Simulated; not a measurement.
Which arrangement of a defect in cubic perovskite KMgF3 is lowest?

Calculated with an electronic-structure code (density functional theory, PAW, plane waves); no spin–orbit coupling unless a column names it. Supercell K8ZnMg7F24, charge 0, a = 7.983 Å, b = 7.983 Å, c = 7.983 Å, α = 90.00°, β = 90.00°, γ = 90.00°, the single k point (¼, ¼, ¼) without its symmetry partners. All starts hold the same atoms, so total energies compare directly. Each was relaxed with PBEsol in a fixed cell; other functionals are single points on PBEsol atoms.

Starts (places in fractions of the cell):
- start 1: Zn started on a Mg site at (0.250, 0.250, 0.250)
- start 2: Zn started on a K site and K started on a Mg site, 3.46 Å apart on the ideal sites at (0.500, 0.500, 0.500; 0.250, 0.250, 0.250)

Task: Which start is likely to end lowest, and by about how much?

Result: PBEsol: start 1, by 3.56 eV over the next; HSE06: start 1, by 3.83 eV over the next.

| start | PBEsol energy above the lowest (eV) | HSE06 energy above the lowest (eV) | moment (μB; PBEsol, HSE06) | nearest atoms at the end (Å) |
| --- | --- | --- | --- | --- |
| start 1 | 0.00 | 0.00 | 0 (no spin) | F 2.02, F 2.02, F 2.02, F 2.02 |
| start 2 | 3.56 | 3.83 | 0 (no spin) | F 1.92, F 1.95, F 1.96, F 2.03 |

The functionals agree on the lowest. By HSE06 the Boltzmann weight of the second against the lowest is about 5e-20 at 1000 K, before site counts and vibrations.

Nearest atoms count from the first placed atom, else from the first vacant site. Each end is a point of small forces, not tested as a minimum, and a lower structure may exist that no start reached. The ideal cubic host may itself distort, and open points of one kind can be equal by symmetry.

Wall times with 40 atoms in the input: PBEsol relaxation (2 runs), 14 to 21 s each; HSE06 single point (2 runs), 33 to 83 s each. They ran on 8 threads of Arm Neoverse V1 or Intel Xeon 6975P-C. Launch command: `dft run in.yaml --threads 8 --pin off --max-ram 13300MiB --runs-dir r --events-out ev --progress --plain`. The times give a sense of scale, and aren't a controlled comparison. The machines were shared, and the program was a development build.
